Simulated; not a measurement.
Settings compared: HCl

The command:

```bash
dft run input.yaml --threads 1 --pin off --max-ram 2560MiB --backend cpu --events-out ev --progress --plain --runs-dir out
```

The input file (plane waves):

```yaml
crystal:
  lattice:
    - [-2.633645, 0.0, 2.962851]
    - [0.0, -5.435766, 0.0]
    - [2.633645, 0.0, 2.962851]
  atoms:
    - { symbol: H, position: [0.925, 0.821, 0.075] }
    - { symbol: H, position: [0.075, 0.321, 0.925] }
    - { symbol: Cl, position: [0.75, 0.0, 0.25] }
    - { symbol: Cl, position: [0.25, 0.5, 0.75] }
  symmetry: { tolerance: 0.0003 }
kpoints:
  mp_grid: { grid: [5, 4, 5], shift: [0, 0, 0] }
magnetization:
  spin_polarized: false
scf:
  occupations: { method: fermi_dirac }
hamiltonian:
  pseudopotentials: { kind: paw }
  xc: pbe
basis:
  ecutwfc: 420
output:
  forces: true
  stress: true
  eigenvalues: true
  write_density: true
  write_potential: true
  elf: true
  volumetric_format: npy
relax:
  max_steps: 40
  cell: {}
```

Origin of the cell: a known structure type with other elements, at an estimated volume, so it need not be a known compound.

The smearing width isn't typed, so it takes its default of 0.1 eV.

Output of this run (shortened):

```
SCF iter   1: F=—  HF=-2192.696701 eV  Δρ=1.16e-3  dr2=5.30e-4
SCF iter   2: F=—  HF=-2192.696483 eV  Δρ=5.59e-4  dr2=7.72e-5
SCF iter   3: F=—  HF=-2192.696592 eV  Δρ=1.82e-4  dr2=1.31e-5
SCF iter   4: F=—  HF=-2192.696598 eV  Δρ=6.05e-5  dr2=9.15e-7
SCF iter   5: F=-2192.696599 eV  HF=-2192.696599 eV  Δρ=7.73e-6  dr2=2.20e-8
SCF iter   6: F=-2192.696599 eV  HF=-2192.696599 eV  Δρ=2.11e-6  dr2=1.34e-9
relax step   1: F+E_penalty+E_count = -2192.696599 eV  Δ(F+E_penalty+E_count) = +0.000e0 eV  max|allowed force component| = 7.057e-1 eV/Å  Δτ_max = 0.0000 Å  P = -1.295 GPa  Ω = 84.832 Å³  (6 […]
relax step   2: F+E_penalty+E_count = -2192.748985 eV  Δ(F+E_penalty+E_count) = -5.239e-2 eV  max|allowed force component| = 2.312e-1 eV/Å  Δτ_max = 0.1948 Å  P = -0.147 GPa  Ω = 85.807 Å³  e […]
relax step   3: F+E_penalty+E_count = -2192.753791 eV  Δ(F+E_penalty+E_count) = -4.806e-3 eV  max|allowed force component| = 1.458e-1 eV/Å  Δτ_max = 0.0682 Å  P = +0.058 GPa  Ω = 86.551 Å³  e […]
relax step   4: F+E_penalty+E_count = -2192.766670 eV  Δ(F+E_penalty+E_count) = -1.288e-2 eV  max|allowed force component| = 1.843e-2 eV/Å  Δτ_max = 0.0321 Å  P = +0.161 GPa  Ω = 90.597 Å³  e […]
relax step   5: F+E_penalty+E_count = -2192.769439 eV  Δ(F+E_penalty+E_count) = -2.770e-3 eV  max|allowed force component| = 6.665e-2 eV/Å  Δτ_max = 0.0139 Å  P = +0.165 GPa  Ω = 93.645 Å³  e […]
[… 5 lines left out …]
relax step  11: F+E_penalty+E_count = -2192.780284 eV  Δ(F+E_penalty+E_count) = -7.448e-4 eV  max|allowed force component| = 2.413e-2 eV/Å  Δτ_max = 0.0083 Å  P = +0.077 GPa  Ω = 98.557 Å³  e […]
relax step  12: F+E_penalty+E_count = -2192.779398 eV  Δ(F+E_penalty+E_count) = +8.857e-4 eV  max|allowed force component| = 4.992e-2 eV/Å  Δτ_max = 0.0196 Å  P = -0.099 GPa  Ω = 101.183 Å³ […]
relax step  13: F+E_penalty+E_count = -2192.780300 eV  Δ(F+E_penalty+E_count) = -1.609e-5 eV  max|allowed force component| = 5.210e-4 eV/Å  Δτ_max = 0.0048 Å  P = +0.011 GPa  Ω = 99.566 Å³  e […]
relax step  14: F+E_penalty+E_count = -2192.780016 eV  Δ(F+E_penalty+E_count) = +2.834e-4 eV  max|allowed force component| = 2.505e-3 eV/Å  Δτ_max = 0.0013 Å  P = -0.010 GPa  Ω = 100.864 Å³ […]
relax step  15: F+E_penalty+E_count = -2192.781853 eV  Δ(F+E_penalty+E_count) = -1.837e-3 eV  max|allowed force component| = 3.636e-3 eV/Å  Δτ_max = 0.0000 Å  P = -0.008 GPa  Ω = 100.864 Å³  stress off target by 2.86e-2 GPa […]
SCF 15 converged in 5 iterations: F = -2192.781853 eV  dr2 = 8.40e-12
basis re-selected at this cell: Δ(F+E_penalty+E_count) = -1.837e-3 eV, ΔP = +0.003 GPa vs the last step (what re-selecting the basis moved, of the pressure what is left beyond the Pulay corre […]
SCF converged after 5 iterations
Free energy (F): -2192.781853 eV
Harris-Foulkes:  -2192.781853 eV  (|F-HF|=7.13e-10)
Internal energy: -2192.781853 eV  (E = F + TS)
E sigma→0 (E₀):  -2192.781853 eV
Fermi energy:    -0.105619 eV
--- Per-component energies (eV) ---
  E_band       = -124.579034
  E_kinetic    = 345.642385
  E_local      = -751.492191  (includes V_loc(G=0)·N_el)
  E_nonlocal   = 60.261870
  E_hartree    = 240.132806
  E_xc         = -230.089837
  E_vxc        = -264.328535  (∫ρ·V_xc dr)
  E_paw        = -1319.560928  (= ΣΔE_a)
  E_vpaw       = 5.073778  (= ΣTr[D̂ρ^β])
  E_aug_tail   = -0.001969  (compensation charges beyond the density's cutoff)
  E_ewald      = -537.673988
  E_smearing   = -0.000000  (= −TS)
  Σ components = -2192.781853   (vs F -2192.781853, Δ=0.00e0)
--- Forces (eV/Å), atoms counted from 1 ---
  atom   1  H      0.002887    -0.003636    -0.000000
  atom   2  H     -0.002887    -0.003636    -0.000000
  atom   3  Cl    -0.003406     0.003636    -0.000000
  atom   4  Cl     0.003406     0.003636     0.000000
  max |Σ_I F_I| component: 9.32e-7 eV/Å
--- Stress (GPa, compression-positive) ---
       -0.028637       0.000000       0.000000
        0.000000      -0.018983      -0.000000
        0.000000      -0.000000       0.024305
  P = ⅓ Tr σ = -0.0078 GPa (-0.078 kbar)
--- Relaxed structure (13 steps of the walk, 12 accepted, 2 SCFs on fresh bases) ---
  F+E_penalty+E_count = -2192.781853 eV   max|allowed force component| = 3.636e-3 eV/Å   (the final SCF, on the basis selected at the relaxed cell)
  cell:  # Å, volume = 100.8644 Å³
    - [-2.760231, 0.0, 3.501572]
    - [0.0, -5.217941, 0.0]
    - [2.760231, 0.0, 3.501572]
  atoms:
    - { symbol: H, position: [0.946752, 0.816896, 0.053248] }
    - { symbol: H, position: [0.053248, 0.316896, 0.946752] }
    - { symbol: Cl, position: [0.786191, 0.004104, 0.213809] }
    - { symbol: Cl, position: [0.213809, 0.504104, 0.786191] }
```

The same input was run again with these changes:

1. `basis.ecutwfc` 420 → "500 eV"; `crystal.symmetry` { tolerance: 0.0003 } → { detect: false }; `basis.xc_grid` default → 3
2. `scf.eigensolver.kind` default → davidson; `basis.precision` default → f64; `scf.mixing.algorithm` default → msr1; `scf.mixing.beta` default → 0.7; `scf.occupations.width` default → 0.2
3. `hamiltonian.dispersion` default → d3bj
4. `kpoints.mp_grid.grid` [5, 4, 5] → [4, 3, 4]; `crystal.symmetry` { tolerance: 0.0003 } → { detect: false }

| run | end | SCF iterations | volume (Å³/atom) | max force component (eV/Å) | gap on mesh (eV) | moment (μB) | ΔE(σ→0) (meV/atom) |
| --- | --- | --- | --- | --- | --- | --- | --- |
| base | converged | 84 | 25.22 | 0.004 | 5.95 | – | 0 |
| 1 | converged | 103 | 24.86 | 0.006 | 5.96 | – | -0.99 |
| 2 | converged | 86 | 25.11 | 0.002 | 5.96 | – | -0.03 |
| 3 | converged | 60 | 19.41 | 0.002 | 5.89 | – | – |
| 4 | converged | 103 | 25.10 | 0.003 | 5.96 | – | -0.03 |

Energies are compared only where functional, datasets, charge and starting cell are the same.

Caveats of the base run: no dispersion correction, so spacings can come out too large where layers or molecules are weakly bound; the relaxation held the start's symmetry, so the end may be a saddle point.

Run 1: the displaced walk ended near the symmetry of the start; the program displaced the start to leave a saddle point.
Run 2: wide smearing.
Run 4: the displaced walk ended near the symmetry of the start; the program displaced the start to leave a saddle point.

Time of the base run: 64 s on 1 thread of Arm Neoverse V1 (shared host), peak memory 0.35 GiB, from the program's own first density.
